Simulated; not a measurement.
input.yaml

```yaml
crystal:
  lattice:
    - [2.7521054387, 0.0, 0.0]
    - [0.0, 2.7521054387, 0.0]
    - [0.0, 0.0, 2.7521054387]
  atoms:
    - { symbol: W, position: [0.0, 0.0, 0.0] }
hamiltonian:
  xc: rpbe
  pseudopotentials:
    kind: paw
    paw:
      W: "pseudopotentials/W.paw"
basis:
  ecutwfc: 420
  fft_grid_basis: typed
kpoints:
  mp_grid: { grid: [13, 13, 13], shift: [0, 0, 0] }
magnetization:
  spin_polarized: false
scf:
  occupations: { method: fermi_dirac, width: 0.1 }
  lower_state_search: "off"
output:
  stress: true
  write_density: true
  write_potential: true
  elf: true
  volumetric_format: npy
```

and its output:

```
Engine: dft, x86_64-unknown-linux-gnu
Pseudopotentials: kind: paw
Pseudopotential: W, paw, valence charge 14, recommended cutoff 420 eV (normal) 
Functional definition: RPBE
  parameter kappa = 0.804
  parameter beta = 0.06672455060314922
  exchange = rpbe_x(kappa = kappa, mu = beta*pi^2/3)
  correlation = pbe_c(beta = beta)
Crystal: 1 atoms, lattice volume = 20.845 Å³
Basis set: ecut = 420 eV, 437 PW (Γ)
Bands: 11, of which v1, the nominal top of the filled ones, is band 7 counted from 1 (6 counted from 0)
Symmetry: 48 space group operations
Space group: Pm-3m (ITA 221), of the structure as read, at distance tolerance 2.8e-5 Å
k-points: 84 of 2197
Non-local potential: W, projectors of the file, l = 0: 3, l = 1: 2, l = 2: 2, l = 3: 1
PAW form: soft (Blöchl's): semilocal exchange-correlation on the pseudo side does not see the compensation charge
PAW frozen core: W, regenerated for the run's functional, and the local potential with it (the file was generated under x = pbe(κ = 0.804, μ = 0.2195149727645171), c = pbe(β = 0.06672455060314922))
PAW one-centre angular grid: W, 590 points (default); XC on 64 Gauss nodes
Initial density: superposition of atomic densities (neutral atoms: chi_scale 0, normalization atom), corrected by the library's trained network
Initial wavefunctions: pseudopotential atomic-orbital guess
Functional: x = rpbe, c = pbe(β = 0.06672455060314922)
SCF iter   1: F=—  HF=-10395.992763 eV  |F-HF|=—  |Δ(HF+E_count)|=         —  Δρ=2.62e-3  dr2=5.97e-4  ethr=1.77e-3  ⟨swp⟩=5.0  Hψ=5053  notcnv=0
SCF iter   2: F=—  HF=-10395.993438 eV  |F-HF|=—  |Δ(HF+E_count)|=   6.75e-4  Δρ=1.66e-3  dr2=2.55e-4  ethr=4.26e-6  ⟨swp⟩=1.9  Hψ=1820  notcnv=0
SCF iter   3: F=—  HF=-10395.993707 eV  |F-HF|=—  |Δ(HF+E_count)|=   2.69e-4  Δρ=1.48e-4  dr2=1.40e-6  ethr=1.82e-6  ⟨swp⟩=2.1  Hψ=1141  notcnv=0
SCF iter   4: F=—  HF=-10395.993707 eV  |F-HF|=—  |Δ(HF+E_count)|=   4.68e-7  Δρ=3.92e-5  dr2=8.34e-8  ethr=9.97e-9  ⟨swp⟩=2.3  Hψ=1378  notcnv=0
iter 5 did not close the SCF: its close was put off for the readings that it lacked (scf_convergence_deferred on its scf_iter line)
SCF iter   5: F=-10395.993707 eV  HF=-10395.993707 eV  |F-HF|=4.93e-9  |Δ(HF+E_count)|=   1.52e-7  Δρ=7.26e-6  dr2=6.26e-9  ethr=5.96e-10  ⟨swp⟩=2.3  Hψ=1398  notcnv=0
SCF iter   6: F=-10395.993707 eV  HF=-10395.993707 eV  |F-HF|=3.46e-11  |Δ(HF+E_count)|=   2.84e-9  Δρ=1.18e-6  dr2=1.04e-10  ethr=4.47e-11  ⟨swp⟩=4.9  Hψ=4711  notcnv=0
SCF 1 converged in 6 iterations: F = -10395.993707 eV  dr2 = 1.04e-10
SCF converged after 6 iterations
Free energy (F): -10395.993707 eV
Harris-Foulkes:  -10395.993707 eV  (|F-HF|=3.46e-11)
Internal energy: -10395.956740 eV  (E = F + TS)
E sigma→0 (E₀):  -10395.975224 eV
Entropy (-TS):   -0.036967 eV (-36.967 meV/atom)
Fermi energy:    16.403686 eV
--- Per-component energies (eV) ---
  E_band       = -164.408137
  E_kinetic    = 443.452524
  E_local      = -843.335097  (includes V_loc(G=0)·N_el)
  E_nonlocal   = 1.571156
  E_hartree    = 296.125144
  E_xc         = -264.028512
  E_vxc        = -234.370455  (∫ρ·V_xc dr)
  E_paw        = -8574.876124  (= ΣΔE_a)
  E_vpaw       = -123.976456  (= ΣTr[D̂ρ^β])
  E_aug_tail   = -0.000063  (compensation charges beyond the density's cutoff)
  E_ewald      = -1454.848194
  E_core_change = -0.017574  (= ΣΔE_core)
  E_smearing   = -0.036967  (= −TS)
  E_closure    = -0.000000  (closes the sum)
  Σ components = -10395.993707   (vs F -10395.993707, Δ=0.00e0)
--- Stress (GPa, compression-positive) ---
      -18.585228       0.000000       0.000000
        0.000000     -18.585228       0.000000
        0.000000       0.000000     -18.585228
  P = ⅓ Tr σ = -18.5852 GPa (-185.852 kbar)
--- Band table (eV; the first three rows and the last of 84) ---
  k-point 0: bands = ["-57.7876", "-21.5851", "-21.5851", "-21.5851", "8.4992", "12.6975", "12.6975", "20.3152", "20.3152", "20.3152", "29.9249"]
  k-point 1: bands = ["-57.7845", "-21.6359", "-21.5809", "-21.5809", "8.6658", "12.7392", "12.8593", "20.0666", "20.0666", "20.3328", "28.9907"]
  k-point 2: bands = ["-57.7757", "-21.7751", "-21.5692", "-21.5692", "9.1285", "12.8574", "13.3322", "19.4507", "19.4507", "20.3820", "27.2569"]
  k-point 83: bands = ["-57.6265", "-22.2161", "-22.2147", "-22.2147", "13.1952", "13.2826", "13.2826", "22.1743", "22.1743", "24.1305", "25.5619"]
```

The RPBE equation of state behind this took 0.68 s (wall time) on 2 threads (processor not recorded). The program was a development build.
